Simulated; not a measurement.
**ZrCl: a short molecular-dynamics run**

Aim: set ZrCl (a slab, 12 atoms, not relaxed) in motion for 40 steps of 1.5 fs at constant energy, with velocities drawn for 900 K, and see how temperature, energy and positions respond.

Method: DFT PBE, plane waves, PAW, scalar-relativistic, no spin polarisation.

### Step 1. Starting point

The cell holds 12 atoms (Cl6Zr6): a = 3.575 Å, b = 3.404 Å, c = 35.822 Å, α = 90.00°, β = 90.00°, γ = 61.60°.

Coordinates:

```
Cl Zr
1.0
     3.57544    0.00000    0.00000
     1.61894   -2.99443    0.00000
     0.00000    0.00000   35.82228
Cl Zr
6 6
Direct
  0.18503 0.06753 0.15537
  0.02086 0.32500 0.41319
  0.71720 0.77603 0.66688
  0.51107 0.41574 0.10374
  0.21949 0.85186 0.35102
  0.93030 0.30505 0.60891
  0.92212 0.58684 0.22194
  0.59937 0.04090 0.47994
  0.18758 0.43052 0.73961
  0.82974 0.79581 0.02679
  0.57079 0.22397 0.27815
  0.22031 0.65180 0.53352
```

### Step 2. Dynamics

Contents of input.yaml:

```yaml
crystal:
  lattice:
    - [3.575443, 0.0, 0.0]
    - [1.618939, -2.994432, 0.0]
    - [0.0, 0.0, 35.822284]
  atoms:
    - { symbol: Cl, position: [0.185027, 0.067533, 0.155373] }
    - { symbol: Cl, position: [0.020856, 0.325002, 0.41319] }
    - { symbol: Cl, position: [0.717197, 0.776027, 0.666885] }
    - { symbol: Cl, position: [0.511074, 0.415739, 0.103738] }
    - { symbol: Cl, position: [0.219487, 0.851863, 0.351021] }
    - { symbol: Cl, position: [0.930302, 0.30505, 0.608908] }
    - { symbol: Zr, position: [0.922118, 0.58684, 0.221938] }
    - { symbol: Zr, position: [0.599365, 0.040904, 0.479944] }
    - { symbol: Zr, position: [0.18758, 0.430523, 0.739608] }
    - { symbol: Zr, position: [0.829743, 0.795814, 0.02679] }
    - { symbol: Zr, position: [0.570786, 0.223972, 0.278148] }
    - { symbol: Zr, position: [0.220314, 0.651795, 0.533522] }
kpoints:
  mp_grid: { grid: [5, 5, 1] }
magnetization:
  spin_polarized: false
scf:
  occupations: { method: fermi_dirac, width: 0.1 }
hamiltonian:
  pseudopotentials: { kind: paw }
  xc: pbe
basis:
  ecutwfc: 420
md:
  timestep: 1.5
  n_steps: 40
  ensemble: nve
  temperature: 900.0
  initial_velocities: maxwell_boltzmann
  seed: 917744
```

Started as:

```bash
> dft run input.yaml --threads 2 --pin off --max-ram 2560MiB --backend cpu --events-out ev --progress --plain --runs-dir out
```

The log of the run:

```text
Warning: md: disabling space-group detection — thermal motion breaks the input geometry's symmetry, so no spatial operation reduces the k-mesh or symmetrises the density; time reversal is kept, so that k and −k are solved as one point where they differ and the mesh holds both, and exact exchange and, on two spinor components, a DFT+U term hold to it where the run has them: on two components no moment then forms, and a state that bears one, which a typed moment (crystal.atoms[].spin; refused beside efield: under a hybrid functional) reaches, can lie lower, under hf by electronvolts; crystal.symmetry.detect: false (a key that needs symmetry detection or time reversal refuses this as the deck is read) with time_reversal: false beside it drops time reversal too
Warning: RAYON_NUM_THREADS=2 ignored (pool sized by the plan → 2); use --threads N
Engine: dft, aarch64-unknown-linux-gnu
Pseudopotentials: kind: paw
Pseudopotential: Cl, paw, valence charge 7, recommended cutoff 420 eV (normal), Cl.paw
Pseudopotential: Zr, paw, valence charge 12, recommended cutoff 420 eV (normal), Zr.paw
Functional definition: PBE
  parameter kappa = 0.804
  parameter beta = 0.06672455060314922
  exchange = pbe_x(kappa = kappa, mu = beta*pi^2/3)
  correlation = pbe_c(beta = beta)
Crystal: 12 atoms, lattice volume = 383.528 Å³
Basis set: ecut = 420 eV, 7389 PW (Γ), exchange–correlation on 48×48×480 points (8 copies of the dense FFT grid, shifted against one another)
Bands: 69, of which v1, the nominal top of the filled ones, is band 57 counted from 1 (56 counted from 0)
Symmetry: 1 space group operations
k-points: 13 of 25 (time reversal used)
Non-local potential: Cl, projectors of the file, l = 0: 2, l = 1: 2, l = 2: 2
Non-local potential: Zr, projectors of the file, l = 0: 3, l = 1: 2, l = 2: 2, l = 3: 2
PAW form: soft (Blöchl's): semilocal exchange-correlation on the pseudo side does not see the compensation charge
PAW one-centre angular grid: Cl, 110 points (default); XC on 64 Gauss nodes
PAW one-centre angular grid: Zr, 590 points (default); XC on 64 Gauss nodes
Initial density: superposition of atomic densities (neutral atoms: chi_scale 0, normalization atom), corrected by the library's trained network
Initial wavefunctions: pseudopotential atomic-orbital guess
Functional: x = pbe(κ = 0.804, μ = 0.2195149727645171), c = pbe(β = 0.06672455060314922)
SCF iter   1: F=—  HF=-31579.673658 eV  |F-HF|=—  |Δ(HF+E_count)|=         —  Δρ=1.40e-2  dr2=5.91e1  ethr=1.77e-3  ⟨swp⟩=5.2  Hψ=3458  notcnv=0
preconditioner: auto → LDOS  [metal: Δε(μ)=0.015 eV  Ē_g=5.186 eV  σ=0.100 eV  W_gap=0.04  n_scr=82 (ndim 8)  ℏωp=15.4 eV  f_vac=0.176  D(μ)=13.49/eV (n_scr^D=122)  β→1.0]
SCF iter   2: F=—  HF=-31579.365737 eV  |F-HF|=—  |Δ(HF+E_count)|=   3.08e-1  Δρ=5.21e-3  dr2=1.49e0  ethr=1.77e-3  ⟨swp⟩=1.9  Hψ=1095  notcnv=0
SCF iter   3: F=—  HF=-31579.340561 eV  |F-HF|=—  |Δ(HF+E_count)|=   2.52e-2  Δρ=1.59e-3  dr2=3.42e-2  ethr=1.31e-3  ⟨swp⟩=1.7  Hψ=909  notcnv=0
SCF iter   4: F=—  HF=-31579.339421 eV  |F-HF|=—  |Δ(HF+E_count)|=   1.14e-3  Δρ=1.04e-3  dr2=1.55e-2  ethr=3.00e-5  ⟨swp⟩=2.1  Hψ=1274  notcnv=0
SCF iter   5: F=—  HF=-31579.337218 eV  |F-HF|=—  |Δ(HF+E_count)|=   2.20e-3  Δρ=1.89e-4  dr2=7.04e-4  ethr=1.36e-5  ⟨swp⟩=2.0  Hψ=1192  notcnv=0
SCF iter   6: F=—  HF=-31579.337216 eV  |F-HF|=—  |Δ(HF+E_count)|=   2.90e-6  Δρ=6.80e-5  dr2=9.42e-5  ethr=6.17e-7  ⟨swp⟩=2.7  Hψ=1328  notcnv=0
SCF iter   7: F=—  HF=-31579.337252 eV  |F-HF|=—  |Δ(HF+E_count)|=   3.67e-5  Δρ=2.80e-5  dr2=8.32e-6  ethr=8.27e-8  ⟨swp⟩=2.4  Hψ=1147  notcnv=0
SCF iter   8: F=—  HF=-31579.337439 eV  |F-HF|=—  |Δ(HF+E_count)|=   1.87e-4  Δρ=1.21e-5  dr2=1.86e-6  ethr=7.30e-9  ⟨swp⟩=2.0  Hψ=1258  notcnv=0
SCF iter   9: F=—  HF=-31579.337439 eV  |F-HF|=—  |Δ(HF+E_count)|=   3.29e-7  Δρ=4.64e-6  dr2=5.27e-7  ethr=1.63e-9  ⟨swp⟩=2.0  Hψ=1282  notcnv=0
SCF iter  10: F=—  HF=-31579.337439 eV  |F-HF|=—  |Δ(HF+E_count)|=   2.69e-8  Δρ=2.47e-6  dr2=1.39e-7  ethr=4.62e-10  ⟨swp⟩=2.7  Hψ=1427  notcnv=0
SCF iter  11: F=-31579.337439 eV  HF=-31579.337439 eV  |F-HF|=4.29e-9  |Δ(HF+E_count)|=   2.69e-9  Δρ=8.81e-7  dr2=9.61e-9  ethr=1.05e-11  ⟨swp⟩=2.6  Hψ=3230  notcnv=0
SCF 1 converged in 11 iterations: F = -31579.337439 eV  dr2 = 9.61e-9
md step     0: t =     0.00 fs  T =   900.0 K  F+E_penalty+E_count = -31579.33743934 eV  E_kin = 1.279674 eV  conserved = -31578.05776535 eV  (11 SCF iters)
Initial density: handed on by an earlier stage of this run
Initial wavefunctions: those handed on with the density
iter 1 solved again at ethr=1.38e-5 eV; its pass at ethr=3.10e-3 eV (dr2=1.57e-2 eV) is discarded
SCF iter   1: F=—  HF=-31579.311673 eV  |F-HF|=—  |Δ(HF+E_count)|=         —  Δρ=6.18e-4  dr2=1.57e-2  ethr=1.38e-5  ⟨swp⟩=2.0  Hψ=4680  notcnv=0
preconditioner: auto → LDOS  [metal: Δε(μ)=0.008 eV  Ē_g=5.242 eV  σ=0.100 eV  W_gap=0.02  n_scr=82 (ndim 8)  ℏωp=15.4 eV  f_vac=0.174  D(μ)=11.88/eV (n_scr^D=108)  β→1.0]
SCF iter   2: F=—  HF=-31579.311429 eV  |F-HF|=—  |Δ(HF+E_count)|=   2.44e-4  Δρ=2.78e-4  dr2=9.50e-4  ethr=1.38e-5  ⟨swp⟩=1.0  Hψ=897  notcnv=0
SCF iter   3: F=—  HF=-31579.311344 eV  |F-HF|=—  |Δ(HF+E_count)|=   8.50e-5  Δρ=1.18e-4  dr2=2.38e-4  ethr=8.33e-7  ⟨swp⟩=2.0  Hψ=1533  notcnv=0
SCF iter   4: F=—  HF=-31579.311322 eV  |F-HF|=—  |Δ(HF+E_count)|=   2.24e-5  Δρ=3.12e-5  dr2=1.47e-5  ethr=2.09e-7  ⟨swp⟩=2.0  Hψ=1175  notcnv=0
SCF iter   5: F=—  HF=-31579.311322 eV  |F-HF|=—  |Δ(HF+E_count)|=   8.13e-8  Δρ=8.91e-6  dr2=1.08e-6  ethr=1.29e-8  ⟨swp⟩=2.0  Hψ=1386  notcnv=0
SCF iter   6: F=—  HF=-31579.311521 eV  |F-HF|=—  |Δ(HF+E_count)|=   1.99e-4  Δρ=4.10e-6  dr2=1.81e-7  ethr=9.45e-10  ⟨swp⟩=2.0  Hψ=1239  notcnv=0
SCF iter   7: F=—  HF=-31579.311521 eV  |F-HF|=—  |Δ(HF+E_count)|=   3.11e-8  Δρ=1.49e-6  dr2=3.02e-8  ethr=1.59e-10  ⟨swp⟩=2.0  Hψ=1256  notcnv=0
SCF iter   8: F=-31579.311521 eV  HF=-31579.311521 eV  |F-HF|=3.16e-9  |Δ(HF+E_count)|=   6.63e-9  Δρ=5.63e-7  dr2=6.69e-9  ethr=1.05e-11  ⟨swp⟩=4.1  Hψ=2831  notcnv=0
SCF 2 converged in 8 iterations: F = -31579.311521 eV  dr2 = 6.69e-9
md step     1: t =     1.50 fs  T =   881.8 K  F+E_penalty+E_count = -31579.31152082 eV  E_kin = 1.253736 eV  conserved = -31578.05778526 eV  (8 SCF iters)
iter 1 solved again at ethr=7.03e-6 eV; its pass at ethr=3.10e-3 eV (dr2=8.01e-3 eV) is discarded
SCF iter   1: F=—  HF=-31579.369612 eV  |F-HF|=—  |Δ(HF+E_count)|=         —  Δρ=6.22e-4  dr2=8.44e-3  ethr=7.03e-6  ⟨swp⟩=2.0  Hψ=4644  notcnv=0
preconditioner: auto → LDOS  [metal: Δε(μ)=0.006 eV  Ē_g=5.238 eV  σ=0.100 eV  W_gap=0.01  n_scr=82 (ndim 8)  ℏωp=15.4 eV  f_vac=0.174  D(μ)=11.86/eV (n_scr^D=108)  β→1.0]
SCF iter   2: F=—  HF=-31579.369357 eV  |F-HF|=—  |Δ(HF+E_count)|=   2.55e-4  Δρ=2.96e-4  dr2=1.21e-3  ethr=7.03e-6  ⟨swp⟩=2.5  Hψ=1484  notcnv=0
SCF iter   3: F=—  HF=-31579.369253 eV  |F-HF|=—  |Δ(HF+E_count)|=   1.03e-4  Δρ=1.03e-4  dr2=1.75e-4  ethr=1.06e-6  ⟨swp⟩=2.0  Hψ=1485  notcnv=0
```

### Step 3. The output, continued

The log, continued:

```text
SCF iter   4: F=—  HF=-31579.369237 eV  |F-HF|=—  |Δ(HF+E_count)|=   1.62e-5  Δρ=2.77e-5  dr2=9.94e-6  ethr=1.54e-7  ⟨swp⟩=2.0  Hψ=1225  notcnv=0
SCF iter   5: F=—  HF=-31579.369424 eV  |F-HF|=—  |Δ(HF+E_count)|=   1.87e-4  Δρ=1.01e-5  dr2=1.46e-6  ethr=8.72e-9  ⟨swp⟩=2.0  Hψ=1408  notcnv=0
SCF iter   6: F=—  HF=-31579.369424 eV  |F-HF|=—  |Δ(HF+E_count)|=   2.36e-7  Δρ=4.23e-6  dr2=1.54e-7  ethr=1.28e-9  ⟨swp⟩=2.0  Hψ=1243  notcnv=0
SCF iter   7: F=—  HF=-31579.369424 eV  |F-HF|=—  |Δ(HF+E_count)|=   4.95e-8  Δρ=1.73e-6  dr2=3.07e-8  ethr=1.35e-10  ⟨swp⟩=2.0  Hψ=1282  notcnv=0
SCF iter   8: F=-31579.369424 eV  HF=-31579.369424 eV  |F-HF|=4.09e-9  |Δ(HF+E_count)|=   1.22e-8  Δρ=7.87e-7  dr2=9.64e-9  ethr=1.05e-11  ⟨swp⟩=4.1  Hψ=2846  notcnv=0
SCF 3 converged in 8 iterations: F = -31579.369424 eV  dr2 = 9.64e-9
md step     2: t =     3.00 fs  T =   922.4 K  F+E_penalty+E_count = -31579.36942437 eV  E_kin = 1.311588 eV  conserved = -31578.05783660 eV  (8 SCF iters)
[... from here on, the SCF cycles and remarks between the steps are left out ...]
md step     3: t =     4.50 fs  T =  1021.5 K  F+E_penalty+E_count = -31579.51030163 eV  E_kin = 1.452382 eV  conserved = -31578.05791964 eV  (8 SCF iters)
md step     4: t =     6.00 fs  T =  1177.9 K  F+E_penalty+E_count = -31579.73279074 eV  E_kin = 1.674751 eV  conserved = -31578.05803978 eV  (8 SCF iters)
md step     5: t =     7.50 fs  T =  1390.2 K  F+E_penalty+E_count = -31580.03493927 eV  E_kin = 1.976731 eV  conserved = -31578.05820860 eV  (5 SCF iters)
md step     6: t =     9.00 fs  T =  1656.7 K  F+E_penalty+E_count = -31580.41404393 eV  E_kin = 2.355600 eV  conserved = -31578.05844374 eV  (4 SCF iters)
md step     7: t =    10.50 fs  T =  1974.6 K  F+E_penalty+E_count = -31580.86640670 eV  E_kin = 2.807639 eV  conserved = -31578.05876780 eV  (4 SCF iters)
md step     8: t =    12.00 fs  T =  2340.5 K  F+E_penalty+E_count = -31581.38702287 eV  E_kin = 3.327818 eV  conserved = -31578.05920535 eV  (4 SCF iters)
md step     9: t =    13.50 fs  T =  2749.5 K  F+E_penalty+E_count = -31581.96923839 eV  E_kin = 3.909459 eV  conserved = -31578.05977930 eV  (4 SCF iters)
md step    10: t =    15.00 fs  T =  3195.8 K  F+E_penalty+E_count = -31582.60443581 eV  E_kin = 4.543930 eV  conserved = -31578.06050597 eV  (9 SCF iters)
md step    11: t =    16.50 fs  T =  3671.6 K  F+E_penalty+E_count = -31583.28182867 eV  E_kin = 5.220442 eV  conserved = -31578.06138693 eV  (5 SCF iters)
md step    12: t =    18.00 fs  T =  4167.8 K  F+E_penalty+E_count = -31583.98845004 eV  E_kin = 5.926044 eV  conserved = -31578.06240583 eV  (6 SCF iters)
md step    13: t =    19.50 fs  T =  4674.1 K  F+E_penalty+E_count = -31584.70938666 eV  E_kin = 6.645856 eV  conserved = -31578.06353098 eV  (5 SCF iters)
md step    14: t =    21.00 fs  T =  5178.8 K  F+E_penalty+E_count = -31585.42823471 eV  E_kin = 7.363512 eV  conserved = -31578.06472221 eV  (4 SCF iters)
md step    15: t =    22.50 fs  T =  5669.9 K  F+E_penalty+E_count = -31586.12771695 eV  E_kin = 8.061784 eV  conserved = -31578.06593250 eV  (5 SCF iters)
md step    16: t =    24.00 fs  T =  6135.2 K  F+E_penalty+E_count = -31586.79044148 eV  E_kin = 8.723339 eV  conserved = -31578.06710273 eV  (5 SCF iters)
md step    17: t =    25.50 fs  T =  6563.0 K  F+E_penalty+E_count = -31587.39980706 eV  E_kin = 9.331641 eV  conserved = -31578.06816601 eV  (4 SCF iters)
md step    18: t =    27.00 fs  T =  6943.0 K  F+E_penalty+E_count = -31587.94103853 eV  E_kin = 9.871987 eV  conserved = -31578.06905127 eV  (5 SCF iters)
md step    19: t =    28.50 fs  T =  7267.0 K  F+E_penalty+E_count = -31588.40229688 eV  E_kin = 10.332614 eV  conserved = -31578.06968301 eV  (5 SCF iters)
md step    20: t =    30.00 fs  T =  7529.4 K  F+E_penalty+E_count = -31588.77575508 eV  E_kin = 10.705756 eV  conserved = -31578.06999936 eV  (12 SCF iters)
md step    21: t =    31.50 fs  T =  7728.2 K  F+E_penalty+E_count = -31589.05841480 eV  E_kin = 10.988425 eV  conserved = -31578.06998964 eV  (5 SCF iters)
md step    22: t =    33.00 fs  T =  7864.7 K  F+E_penalty+E_count = -31589.25219646 eV  E_kin = 11.182461 eV  conserved = -31578.06973503 eV  (5 SCF iters)
md step    23: t =    34.50 fs  T =  7942.7 K  F+E_penalty+E_count = -31589.36283291 eV  E_kin = 11.293446 eV  conserved = -31578.06938678 eV  (7 SCF iters)
md step    24: t =    36.00 fs  T =  7967.5 K  F+E_penalty+E_count = -31589.39776747 eV  E_kin = 11.328657 eV  conserved = -31578.06911079 eV  (5 SCF iters)
md step    25: t =    37.50 fs  T =  7943.6 K  F+E_penalty+E_count = -31589.36369660 eV  E_kin = 11.294643 eV  conserved = -31578.06905362 eV  (6 SCF iters)
md step    26: t =    39.00 fs  T =  7873.6 K  F+E_penalty+E_count = -31589.26439046 eV  E_kin = 11.195098 eV  conserved = -31578.06929208 eV  (6 SCF iters)
md step    27: t =    40.50 fs  T =  7757.2 K  F+E_penalty+E_count = -31589.09949508 eV  E_kin = 11.029708 eV  conserved = -31578.06978716 eV  (5 SCF iters)
md step    28: t =    42.00 fs  T =  7591.9 K  F+E_penalty+E_count = -31588.86493323 eV  E_kin = 10.794559 eV  conserved = -31578.07037412 eV  (4 SCF iters)
md step    29: t =    43.50 fs  T =  7373.7 K  F+E_penalty+E_count = -31588.55509983 eV  E_kin = 10.484298 eV  conserved = -31578.07080163 eV  (5 SCF iters)
md step    30: t =    45.00 fs  T =  7100.2 K  F+E_penalty+E_count = -31588.16633445 eV  E_kin = 10.095516 eV  conserved = -31578.07081886 eV  (9 SCF iters)
md step    31: t =    46.50 fs  T =  6772.9 K  F+E_penalty+E_count = -31587.70038741 eV  E_kin = 9.630100 eV  conserved = -31578.07028760 eV  (6 SCF iters)
md step    32: t =    48.00 fs  T =  6398.1 K  F+E_penalty+E_count = -31587.16643992 eV  E_kin = 9.097200 eV  conserved = -31578.06923966 eV  (6 SCF iters)
md step    33: t =    49.50 fs  T =  5987.4 K  F+E_penalty+E_count = -31586.58100848 eV  E_kin = 8.513188 eV  conserved = -31578.06782091 eV  (6 SCF iters)
md step    34: t =    51.00 fs  T =  5556.2 K  F+E_penalty+E_count = -31585.96635203 eV  E_kin = 7.900209 eV  conserved = -31578.06614295 eV  (6 SCF iters)
md step    35: t =    52.50 fs  T =  5123.4 K  F+E_penalty+E_count = -31585.34898602 eV  E_kin = 7.284745 eV  conserved = -31578.06424141 eV  (5 SCF iters)
md step    36: t =    54.00 fs  T =  4709.5 K  F+E_penalty+E_count = -31584.75850400 eV  E_kin = 6.696228 eV  conserved = -31578.06227596 eV  (6 SCF iters)
md step    37: t =    55.50 fs  T =  4335.4 K  F+E_penalty+E_count = -31584.22486109 eV  E_kin = 6.164318 eV  conserved = -31578.06054291 eV  (6 SCF iters)
md step    38: t =    57.00 fs  T =  4019.4 K  F+E_penalty+E_count = -31583.77423892 eV  E_kin = 5.714962 eV  conserved = -31578.05927655 eV  (5 SCF iters)
md step    39: t =    58.50 fs  T =  3774.7 K  F+E_penalty+E_count = -31583.42571309 eV  E_kin = 5.367146 eV  conserved = -31578.05856660 eV  (5 SCF iters)
iter 1 solved again at ethr=1.76e-5 eV; its pass at ethr=3.10e-3 eV (dr2=2.00e-2 eV) is discarded
SCF iter   1: F=—  HF=-31583.192855 eV  |F-HF|=—  |Δ(HF+E_count)|=         —  Δρ=1.51e-3  dr2=2.06e-2  ethr=1.76e-5  ⟨swp⟩=1.8  Hψ=4677  notcnv=0
preconditioner: auto → LDOS  [metal: Δε(μ)=0.011 eV  Ē_g=6.020 eV  σ=0.100 eV  W_gap=0.03  n_scr=82 (ndim 8)  ℏωp=13.9 eV  f_vac=0.277  D(μ)=11.55/eV (n_scr^D=96)  β→1.0]
SCF iter   2: F=—  HF=-31583.191164 eV  |F-HF|=—  |Δ(HF+E_count)|=   1.69e-3  Δρ=9.24e-4  dr2=8.88e-3  ethr=1.76e-5  ⟨swp⟩=2.0  Hψ=1322  notcnv=0
SCF iter   3: F=—  HF=-31583.189785 eV  |F-HF|=—  |Δ(HF+E_count)|=   1.38e-3  Δρ=2.18e-4  dr2=5.57e-4  ethr=7.79e-6  ⟨swp⟩=2.0  Hψ=1249  notcnv=0
SCF iter   4: F=—  HF=-31583.189724 eV  |F-HF|=—  |Δ(HF+E_count)|=   6.08e-5  Δρ=7.01e-5  dr2=5.60e-5  ethr=4.89e-7  ⟨swp⟩=2.4  Hψ=1269  notcnv=0
SCF iter   5: F=—  HF=-31583.189682 eV  |F-HF|=—  |Δ(HF+E_count)|=   4.16e-5  Δρ=2.52e-5  dr2=6.48e-6  ethr=4.91e-8  ⟨swp⟩=2.3  Hψ=1277  notcnv=0
SCF iter   6: F=—  HF=-31583.189875 eV  |F-HF|=—  |Δ(HF+E_count)|=   1.93e-4  Δρ=1.16e-5  dr2=1.52e-6  ethr=5.69e-9  ⟨swp⟩=2.2  Hψ=1287  notcnv=0
SCF iter   7: F=—  HF=-31583.189875 eV  |F-HF|=—  |Δ(HF+E_count)|=   1.90e-8  Δρ=3.67e-6  dr2=2.09e-7  ethr=1.34e-9  ⟨swp⟩=2.0  Hψ=1233  notcnv=0
SCF iter   8: F=—  HF=-31583.189875 eV  |F-HF|=—  |Δ(HF+E_count)|=   3.98e-9  Δρ=1.04e-6  dr2=1.23e-8  ethr=1.83e-10  ⟨swp⟩=2.0  Hψ=1269  notcnv=0
SCF iter   9: F=-31583.189875 eV  HF=-31583.189875 eV  |F-HF|=1.12e-9  |Δ(HF+E_count)|=   1.66e-9  Δρ=3.91e-7  dr2=1.87e-9  ethr=1.05e-11  ⟨swp⟩=4.5  Hψ=2924  notcnv=0
SCF 41 converged in 9 iterations: F = -31583.189875 eV  dr2 = 1.87e-9
md step    40: t =    60.00 fs  T =  3609.0 K  F+E_penalty+E_count = -31583.18987492 eV  E_kin = 5.131496 eV  conserved = -31578.05837939 eV  (9 SCF iters)
SCF converged after 9 iterations
Free energy (F): -31583.189875 eV
Harris-Foulkes:  -31583.189875 eV  (|F-HF|=1.12e-9)
Internal energy: -31582.827240 eV  (E = F + TS)
E sigma→0 (E₀):  -31583.008557 eV
Entropy (-TS):   -0.362635 eV (-30.220 meV/atom)
Fermi energy:    6.329076 eV
--- Per-component energies (eV) ---
  E_band       = -1335.495511
  E_kinetic    = 3007.334042
  E_local      = -38535.963136  (includes V_loc(G=0)·N_el)
  E_nonlocal   = 653.586818
  E_hartree    = 17947.622498
  E_xc         = -1621.467021
  E_vxc        = -1889.861507  (∫ρ·V_xc dr)
  E_paw        = -21682.535959  (= ΣΔE_a)
  E_vpaw       = -465.842645  (= ΣTr[D̂ρ^β])
  E_aug_tail   = 0.000680  (compensation charges beyond the density's cutoff)
  E_ewald      = 8648.594839
  E_smearing   = -0.362635  (= −TS)
  E_closure    = -0.000000  (closes the sum)
  Σ components = -31583.189875   (vs F -31583.189875, Δ=0.00e0)
--- Forces (eV/Å), atoms counted from 1 ---
  atom   1  Cl    -0.06773246     0.49665653     0.43497482
  atom   2  Cl     1.25361561     0.63050268    -5.21725466
  atom   3  Cl     0.10015623     3.30893975    -4.73391735
  atom   4  Cl    -2.26695317    -2.06479717     5.90389440
  atom   5  Cl    -2.27190204     0.06262400     4.85900354
  atom   6  Cl    -1.03610893    -4.01633161     5.42263577
  atom   7  Zr     0.34181939    -0.44239356     0.72837090
  atom   8  Zr    -1.20982129    -0.42497569     6.46068846
  atom   9  Zr    -0.10029134    -3.30910138     4.72844962
  atom  10  Zr     2.26657831     2.06550215    -5.90460095
  atom  11  Zr     2.00062327    -0.11789822    -6.02167421
  atom  12  Zr     0.99001615     3.81126817    -6.66057209
  max |Σ_I F_I| component: 4.35e-6 eV/Å
--- MD trajectory: 40 steps, t = 0.0 → 60.0 fs ---
  final state: T = 3609.0 K   F+E_penalty+E_count = -31583.18987492 eV   E_kin = 5.131496 eV
  conserved energy: peak-to-peak 1.305e-2 eV (1.088e-3 eV/atom) over 60.0 fs
```

Wall time 16 min (2 threads of Arm Neoverse N1, shared host); peak memory 0.97 GiB.

### Step 4. Frames and traces

The trajectory, every 3 steps (energies from step 0); msd is the mean square displacement from the start, the centre of mass held:

| time (fs) | T (K) | potential energy change (meV/atom) | total energy change (meV/atom) | msd Cl (Å²) | msd Zr (Å²) |
| --- | --- | --- | --- | --- | --- |
| 0.0 | 900 | 0.0 | 0.00 | 0.000 | 0.000 |
| 4.5 | 1021 | -14.4 | -0.01 | 0.001 | 0.000 |
| 9.0 | 1657 | -89.7 | -0.06 | 0.006 | 0.002 |
| 13.5 | 2750 | -219.3 | -0.17 | 0.018 | 0.005 |
| 18.0 | 4168 | -387.6 | -0.39 | 0.042 | 0.010 |
| 22.5 | 5670 | -565.9 | -0.68 | 0.086 | 0.019 |
| 27.0 | 6943 | -717.0 | -0.94 | 0.155 | 0.033 |
| 31.5 | 7728 | -810.1 | -1.02 | 0.253 | 0.052 |
| 36.0 | 7967 | -838.4 | -0.95 | 0.380 | 0.077 |
| 40.5 | 7757 | -813.5 | -1.00 | 0.531 | 0.104 |
| 45.0 | 7100 | -735.7 | -1.09 | 0.697 | 0.133 |
| 49.5 | 5987 | -603.6 | -0.84 | 0.866 | 0.162 |
| 54.0 | 4709 | -451.8 | -0.38 | 1.020 | 0.188 |
| 58.5 | 3775 | -340.7 | -0.07 | 1.144 | 0.209 |
| 60.0 | 3609 | -321.0 | -0.05 | 1.175 | 0.215 |

time (fs), T (K) and a bar:
```
      0.0        900 
      3.0        922 
      4.5       1021 #
      7.5       1390 ##
     10.5       1975 #####
     13.5       2750 ########
     15.0       3196 ##########
     18.0       4168 ##############
     21.0       5179 ##################
     24.0       6135 ######################
     25.5       6563 ########################
     28.5       7267 ###########################
     31.5       7728 #############################
     34.5       7943 ##############################
     36.0       7967 ##############################
     39.0       7874 ##############################
     42.0       7592 ############################
     45.0       7100 ##########################
     46.5       6773 #########################
     49.5       5987 ######################
     52.5       5123 ##################
     55.5       4335 ###############
     57.0       4019 #############
     60.0       3609 ###########
```

[end of part 1 of 2]
